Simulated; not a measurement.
## Cu, diamond: geometry optimisation

Theory: DFT, PBEsol, plane waves (420 eV) with PAW, scalar-relativistic. The PAW files were generated under PBE, with cores re-solved for the functional.

k-point mesh 11×11×11, Fermi-Dirac smearing 0.1 eV, no spin polarisation. Cell and atoms relax.

Starting structure:

```xyz
2
Lattice="0.0000 2.5169 2.5169 2.5169 0.0000 2.5169 2.5169 2.5169 0.0000" Properties=species:S:1:pos:R:3 pbc="T T T"
Cu    0.6292    0.6292    0.6292
Cu    4.4045    4.4045    4.4045
```

Q: What cell does the relaxation end in?

A: Fd-3m with a = 5.231 Å; 17.89 Å³ per atom against 15.94 at the start (12.2 %).

Q: How much energy does the relaxation gain?

A: 57.0 meV per atom.

Path of the relaxation (the plane waves are chosen anew near the end, which can shift the energy a little):

```csv
step,E − E(final) (meV/atom),V (Å³/atom),P (GPa),max force (eV/Å)
0,56.96,15.944,10.49,0.000
1,18.11,16.750,5.32,0.000
2,1.45,17.669,0.85,0.000
3,0.99,17.878,0.00,0.000
4,0.00,17.878,0.06,0.000
5,0.00,17.894,0.00,0.000
6,0.00,17.894,0.00,0.000
```

Run time: the PBEsol relaxation behind this (2 atoms in its input) took 4.8 s on 2 threads (processor not recorded). The program was a development build.
